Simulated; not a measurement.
LaAs in the rocksalt structure

Level of theory: DFT, PBE with spin–orbit coupling, two-component spinors; plane waves to 420 eV with PAW datasets, Γ-centred 10×10×10 mesh, 0.05 eV Gaussian smearing. The datasets are the program's generated set soft_2.

```
La As
1.0
     0.00000    3.09660    3.09660
     3.09660    0.00000    3.09660
     3.09660    3.09660    0.00000
La As
1 1
Cartesian
  3.0966 3.0966 3.0966
  0.0000 0.0000 0.0000
```

The start was a prototype's sites filled with these elements; the Crystallography Open Database holds the compound in this structure.

Cell and atoms are those of this level's equilibrium.

Path: Γ–X–U | K–Γ–L–W–X, with Γ = (0.000, 0.000, 0.000), X = (0.500, 0.000, 0.500), U = (0.625, 0.250, 0.625), K = (0.375, 0.375, 0.750), L = (0.500, 0.500, 0.500), W = (0.500, 0.250, 0.750) in reciprocal vectors of the calculation's cell.

Problem. Is it a metal or an insulator, and if it has a gap, where are the band edges on this path?

Solution. A metal: bands cross the Fermi level.

Bands as a text map, energy in eV from the Fermi level (dashes), each leg drawn with the same width:
```
  2.86 |**************************************************************
  2.57 |**************************************************************
  2.29 |********        ******************  ************     ******   
  2.00 |  **                   ***** *    *** ***   *********         
  1.71 |**                    *   ************              **        
  1.43 | **                                                   *       
  1.14 |   *               ***                                 *      
  0.86 |    *            **                                     *     
  0.57 |     *         **                                        **   
  0.29 |*     *      **                *                           *  
  0.00 |****---******----------------*****--------------------------**
 -0.29 | **************             *** ***                        ***
 -0.57 |     ***    ** ***         *     ***                     **** 
 -0.86 |  *           **  ****   ** **    ***                  ****   
 -1.14 |          ***************  *        **         ***************
 -1.43 |   *    **        *    **** *      * ***    *****     **      
 -1.71 |    *              ***     *           ******     ****        
 -2.00 |     ***              *             *           **            
 -2.29 |                       *  *          *         *              
 -2.57 |                        **            *      **               
 -2.86 |                                       *    *                 
 -3.14 |                                        ****                  
 -3.43 |                                                              
 -3.71 |                                                              
 -4.00 |                                                              
 -4.29 |                                                              
 -4.57 |                                                              
 -4.86 |                                                              
        Γ         X         UK         Γ         L         W         X
```

Formal charges La³⁺, As³⁻ balance and leave closed shells on every ion, yet the run finds no gap: the anions' valence bands overlap the cations' empty bands by 0.3 eV on the mesh. Semilocal functionals make gaps too small, by up to about 1 eV in such compounds, so the real crystal may have a narrow gap or be a semimetal.

A run of the calculation behind this (2 atoms in its input, 2 SCF iterations) took 43 s (wall time) on 4 threads of AMD EPYC (Zen 3), with a peak memory of 0.86 GiB. Command: `dft run input.yaml --threads 4 --pin off --max-ram 8192MiB --backend cpu --events-out ev --progress --plain --runs-dir out`. The host was shared with other jobs. The program was a development build.
